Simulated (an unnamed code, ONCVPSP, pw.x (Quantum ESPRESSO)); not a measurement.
lithium (Li): does the ONCV potential hold in the solid?

```
Element                 : lithium
Generator               : ONCVPSP 4.0.1
Type                    : optimised norm-conserving Vanderbilt (ONCV)
Functional              : PBEsol
Relativity              : scalar-relativistic
Frozen core             : [He]
Valence charge          : 1
Reference configuration : 2s1
Partial waves           : 2s: rc 3.25 bohr, ncon 4, nbas 7, qcut 2 1/bohr, 2 projectors, debl 2.1 Ha; p scattering state at 0.36 Ha: rc 3.00 bohr, ncon 5, nbas 10, qcut 3.2 1/bohr, 2 projectors, debl 2.9 Ha; d scattering state at 0.03 Ha: rc 2.60 bohr, ncon 4, nbas 7, qcut 3.3 1/bohr, 1 projector
Local potential         : polynomial inside 2.40 bohr (lpopt 5, dvloc0 6 Ha)
Core correction         : none
```

In the p channel the program set the typed energies aside and used 0.050, 2.950 Ha.

Atomic tests: cutoffs needed: 1.4 Ha and 4.3 Ha (the cutoffs (Ha) at which the residual kinetic energy of the hardest occupied pseudo-wave falls to 1 and 0.1 mHa per electron) The cutoffs count occupied waves only; projector 2 of the p channel, the hardest unoccupied one, needs 36 Ha at the loose tolerance.; ghost test: no bound ghost flagged; GHOST(+) flagged for s at 69.6 eV; configuration tests: 1 of 2 tests not solved or not reliable.

Crystal test: fcc Li in pw.x 7.5, no spin, 13³ k-points, Fermi–Dirac smearing 0.01 Ry, cutoffs 35/140 Ry. The reference is all-electron LAPW (unnamed code) with the same functional, mesh and smearing; V0 and B0 come from Birch–Murnaghan fits to the pressures at five volumes. Errors are pseudo minus all-electron; Δ is the rms difference of the E(V) curves that follow from these fits, minima aligned, over ±6 % about the mean V0. Mesh and smearing are coarse, so the numbers serve the comparison and aren't converged zero-temperature values; the lattice is a test structure that the element need not adopt.

```
V (Å³/atom)  P all-electron (GPa)  P pseudo (GPa)
     19.310                  0.70            0.24
     19.818                  0.30           -0.11
     20.326                 -0.05           -0.43
     20.834                 -0.37           -0.71
     21.342                 -0.65           -0.96
```

All-electron: a0 = 4.327 Å (V0 = 20.25 Å³/atom), B0 = 13.5 GPa.

Pseudopotential: mean pressure error (GPa): -0.38; a0 (Å): 4.284; a0 error (%): -1.00; B0 error (%): -1.6; Δ (meV/atom): 1.8. The largest radius (3.25 bohr) exceeds half the bond length (2.89 bohr), so the spheres overlap, which is one possible source of error among others. This is a poor potential for the solid. Atomic configuration tests: 1 of 2 tests not solved or not reliable.

Q: At the middle volume, how do free energy and pressure move when the wave cutoff is lowered (ecutrho kept at four times it)?

A:

```
cutoff (Ry)  shift of F (meV/atom)  shift of P (GPa)
         16                   +2.2             -0.03
         21                   +0.4             -0.01
         28                   +0.1             +0.00
```

The 8 pw.x runs together took about 30 s on one core of a shared server CPU.
